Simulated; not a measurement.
Structure: Al4SbN3 as one 8-atom ordering (Pm) on the wurtzite lattice (it has left that coordination), at its r2SCAN minimum. The symmetry is Pm (No. 6, monoclinic); conventional cell a = 5.071 Å, b = 3.167 Å, c = 7.626 Å, β = 90.7°, 15.31 Å³ an atom. N is surrounded by 3 Al at 1.79–1.82 Å; N is surrounded by 4 Al at 1.88–1.98 Å; N is surrounded by 4 Al at 1.86–1.91 Å; Sb is surrounded by 5 Al at 2.72–2.90 Å and 2 Sb at 3.17 Å; Al is surrounded by 3 N at 1.79–1.91 Å and 1 Sb at 2.84 Å; Al is surrounded by 2 N at 1.86–1.88 Å and 2 Sb at 2.89 Å; Al is surrounded by 4 N at 1.82–1.98 Å; Al is surrounded by 2 N at 1.88 Å and 2 Sb at 2.72–2.90 Å.

The questions ask for values computed with an electronic-structure code on this geometry. Non-magnetic throughout. Whether this structure exists isn't addressed.

Given (6×8×4 mesh): With PBE the bands overlap by 1.29 eV (counted from 1, band 21 peaks at A–E (0.10 of the way from A) and band 22 bottoms out at Γ): no gap.

(1) What does PBE+SOC give for the gap (6×8×4 mesh)?

(2) What does r2SCAN give for the gap (6×8×4 mesh)?

(3) What do these levels agree on?

## Answers

(1) With PBE+SOC the bands overlap by 1.29 eV (counted from 1, band 42 peaks at A–E (0.10 of the way from A) and band 43 bottoms out at Γ): no gap.

(2) r2SCAN gives no gap: the lowest nominally empty band dips 1.26 eV below the top of the last filled one (its bottom at Γ, the top at A–E (0.10 of the way from A)), so the cell is a metal or semimetal at this level.

(3) No level opens a gap, but no hybrid is among them, and semilocal functionals can close a real gap.

Only the levels marked +SOC include spin-orbit coupling.

Where an edge lies off the special points, it is a point of the mesh or the k point where a search put PBE's edge or least direct gap, reused for the other functionals, whose own edges may lie a little apart; PBE's own value is read along its path and can be a few hundredths of an eV high.

Timing: 5 timed runs behind this (inputs of 8 atoms) needed 11 s to 2.1 min of wall time each (median 48 s), on 4 threads of Arm Neoverse V2. Among them: PBE band structure, 11 s; r2SCAN single point, 18 s; r2SCAN relaxation, 62 s; PBE relaxation, 2.1 min. Launch command: `dft run input.yaml --threads 4 --pin off --max-ram 6451MiB --backend cpu --events-out ev --progress --plain --runs-dir out`. The times give a sense of scale, and aren't a controlled comparison. The hosts were shared, and the program was a development build.
